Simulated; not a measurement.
SiC4: competing structures

Level of theory: DFT PBE, scalar-relativistic, plane waves, PAW. All cells share a 420 eV cutoff and Γ-centred k meshes spaced at most about 0.3 Å⁻¹ (about 0.25 or finer for metals, 2π included). No spin polarisation.

Energies over the elements count from the elements' standard structures at the same level, with no fitted energy shifts.

Temperature and zero-point effects are left out. The comparison covers the computed candidates alone. The k mesh leaves some 4 meV/atom of noise in the energy of each metallic cell. Weakly bound directions are ill-defined at this level, which has no dispersion term (P6_3/mmc, P-3m1 at 14.1 Å³/atom, P4mm, C2/m, I4/mmm at 12.9 Å³/atom and others), and this can change margins and order among such cells. Kohn–Sham gaps at this level usually fall short of measured ones. The reference form of C is held partly by dispersion forces, which this level lacks.

Invented guesses were relaxed alike, and ends that match in structure were merged. ΔE counts from the first row. Coordination counts C atoms around Si (those within 1.25 times the shortest such distance or 1.15 times the sum of covalent radii, 1.27 where that leaves under three; a plus sign parts nearer from farther groups; the shortest distance is added where it exceeds 1.18 times the sum of covalent radii; a slash parts the counts of unlike sites). The ends were matched against large subsets of the Crystallography Open Database and the Materials Project, so a missing match doesn't prove that a structure is unreported.

```
 #                                        reached from  type and space group  atoms  Å³/atom      coordination  ΔE (meV/atom)  gap on mesh (eV)  in databases
 1                       Si and C ordered on hcp sites    P6_3/mmc (No. 194)     10     14.1  Si 26 from 4.5 Å              0              0.00      no match
 2                       Si and C ordered on hcp sites       P-3m1 (No. 164)     10     14.1  Si 26 from 4.5 Å              0              0.00      no match
 3             CdP4 type (P2_1/c), changed on relaxing         Pmna (No. 53)     10      8.4              Si 4            377              0.37      no match
 4  a relaxed cell, shaken at random and relaxed again           P-1 (No. 2)     10     11.4            Si 4+1            394              0.35      no match
 5  a relaxed cell, shaken at random and relaxed again       P-3m1 (No. 164)      5      7.4              Si 6            552              0.00      no match
 6              TaTe4 type (P4cc), changed on relaxing         P4mm (No. 99)      5     14.2              Si 4            653              0.00      no match
 7  a relaxed cell, shaken at random and relaxed again            P1 (No. 1)     10      8.7          Si 4/4+1            713              1.30      no match
 8       4-, 5-connected net, elements by coordination         C2/m (No. 12)      5     13.2            Si 4+2            783              0.00      no match
 9  Si and C ordered on fcc sites, changed on relaxing      I4/mmm (No. 139)      5     12.9              Si 4            964              0.00      no match
10                       Si and C ordered on hcp sites       P-6m2 (No. 187)     10     12.1              Si 3           1003              0.00      no match
11              MnAu4 type (I4/m), changed on relaxing      I4/mmm (No. 139)      5     11.9  Si 12 from 2.5 Å           1059              0.00      no match
12   ordered vacancies on the cation sites of fluorite        R-3m (No. 166)      5     11.8              Si 6           1474              0.00      no match
13                       Si and C ordered on fcc sites      I4/mmm (No. 139)      5      7.3              Si 8           1588              0.00      no match
14                                         random cell      P4/mmm (No. 123)      5      7.8              Si 8           1633              0.00      no match
15                                         random cell      P6/mmm (No. 191)      5     11.6             Si 12           2429              0.00      no match
16                                  MnGa4 type (Im-3m)       Im-3m (No. 229)      5      8.4              Si 8           2539              0.00      no match
```

The first two are tied within the noise. The first: Space group P6_3/mmc (No. 194), hexagonal, a = 2.470 Å, c = 26.716 Å. Around Si lie 6 Si at 2.47 Å; C on its first site is surrounded by 3 C at 1.43 Å; C on its second site has 3 C at 1.43 Å. Its energy over the elements is +0.19 eV/atom. It can't be a ground state, since the elements alone are lower. An observed structure of this formula, if there is one, may be missing.

```xyz
10
Lattice="2.4699 0.0000 0.0000 -1.2350 2.1390 0.0000 0.0000 0.0000 26.7163" Properties=species:S:1:pos:R:3 pbc="T T T"
Si    0.0000    1.4260   20.0372
Si    1.2350    0.7130    6.6791
C     0.0000    1.4260   24.5157
C     0.0000    1.4260    2.2005
C     0.0000    1.4260   11.1576
C     0.0000    1.4260   15.5588
C     1.2350    0.7130   15.5587
C     1.2350    0.7130   24.5158
C     1.2350    0.7130    2.2006
C     1.2350    0.7130   11.1576
```

The second: Space group P-3m1 (No. 164), trigonal, a = 2.470 Å, c = 26.655 Å. Si is surrounded by 6 Si at 2.47 Å; C on its first site is surrounded by 3 C at 1.43 Å; around C on its second site lie 3 C at 1.43 Å; C on its third site is surrounded by 3 C at 1.43 Å; 1 more site not described. Counting C atoms around Si, the first and the second both have Si 26 from 4.5 Å. The first and the second both hold Si–Si nets and C–C nets. Shaken at random and relaxed again, row 13 falls into row 5, 1.04 eV/atom lower, so it is a saddle point or a shallow minimum. Shaken at random and relaxed again, row 15 falls into row 7, 1.72 eV/atom lower, so it is a saddle point or a shallow minimum. Shaken at random and relaxed again, row 6 came back. Shaken at random and relaxed again, row 8 falls into row 4, 0.39 eV/atom lower, so it is a saddle point or a shallow minimum. Cells without such a test can be saddle points.
